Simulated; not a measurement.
**Hf2Bi3O2: from a guess to a relaxed structure**

These are results of DFT PBE, scalar-relativistic, plane waves, PAW, not measurements. Cutoff 420 eV, Gaussian smearing, Γ-centred meshes. Cell and atoms relax first on a coarse mesh, the cell is then made exact in the group found at 0.06 to 0.08 Å, and last on a converged mesh; the steps can't lower the symmetry of their start. No spin polarisation.

Recipe of this trial structure of Hf2Bi3O2: random cell by space group and Wyckoff sites (P4mm, No. 99). The dimensions are guesses.

```cif
data_structure
_symmetry_space_group_name_H-M 'P4mm'
_symmetry_Int_Tables_number 99
_cell_length_a 4.8890
_cell_length_b 4.8890
_cell_length_c 7.3025
_cell_angle_alpha 90.000
_cell_angle_beta 90.000
_cell_angle_gamma 90.000
_cell_volume 174.54
loop_
_atom_site_label
_atom_site_type_symbol
_atom_site_symmetry_multiplicity
_atom_site_Wyckoff_symbol
_atom_site_fract_x
_atom_site_fract_y
_atom_site_fract_z
_atom_site_occupancy
Hf1 Hf 1 a 0.00000 0.00000 0.57009 1
Hf2 Hf 1 a 0.00000 0.00000 0.14322 1
Bi1 Bi 1 b 0.50000 0.50000 0.58908 1
Bi2 Bi 2 c 0.50000 0.00000 0.57022 1
O1 O 2 c 0.50000 0.00000 0.15566 1
```

Energies over the elements count from the elements' standard structures at the same level (O₂ as a molecule), with no fitted energy shifts.

**Question.** Which structure results?

**Answer.** The symmetry stays P4mm (No. 99). The volume per atom shrinks by 8.6 %, from 24.9 to 22.8 Å³. The shortest distance goes from 2.44 Å (Hf–Bi) to 2.10 Å (Hf–O). The ratio c/a of the conventional cell changes by a factor of 1.44. The end is written in a standard setting, so origin, axes and order of atoms can differ from the start's. Conventional cell: a = 4.200 Å, c = 9.046 Å. Around Hf on its first site lie 8 Bi at 3.09–3.23 Å and 1 Hf at 3.29 Å; Hf on its second site is surrounded by 4 O at 2.10 Å and 1 Hf at 3.29 Å; Bi on a site of symmetry 4mm is surrounded by 4 Hf at 3.09 Å and 4 O at 3.27 Å; around Bi on a site of symmetry 2mm lie 4 Bi at 2.97 Å, 1 O at 3.21 Å and 2 Hf at 3.23 Å; O is surrounded by 2 Hf at 2.10 Å, 4 O at 2.97 Å and 3 Bi at 3.21–3.27 Å.

```
Hf Bi O
1.0
     4.19956    0.00000    0.00000
     0.00000    4.19956    0.00000
     0.00000    0.00000    9.04563
Hf Bi O
2 3 2
Direct
  0.00000 0.00000 0.72730
  0.00000 0.00000 0.09095
  0.50000 0.50000 0.82347
  0.50000 0.00000 0.45528
  0.00000 0.50000 0.45528
  0.50000 0.00000 0.10093
  0.00000 0.50000 0.10093
```

**Question.** How does it come out in energy, and is it a metal?

**Answer.**

* Energy over the elements: −0.86 eV/atom
* Gap on the 8×8×4 mesh of the 7-atom cell: 0 eV (a metal)

The last run used Gaussian smearing of 0.10 eV. Spin–orbit coupling, which can matter for Bi and Hf, is left out. An odd number of electrons in the primitive cell allows no gap without spin; a larger cell or a magnetic state could open one. The cell is a metal run without spin; a magnetic state may lie lower. Symmetry constrained the relaxation, so the result can be a saddle point. Another cell of the same search, in Cmmm, lies 166 meV/atom lower, so this cell isn't the stable form at this level.

Cost: 4 of the runs behind this (inputs of 7 atoms; 1 unconverged or failed) lasted 1.7 to 24 min of wall time each, on one thread of Arm Neoverse V1. Launch command: `dft run input.yaml --threads 1 --pin off --max-ram 2560MiB --backend cpu --events-out ev --progress --plain --runs-dir out`. The hosts were shared with other jobs. The program was a development build.
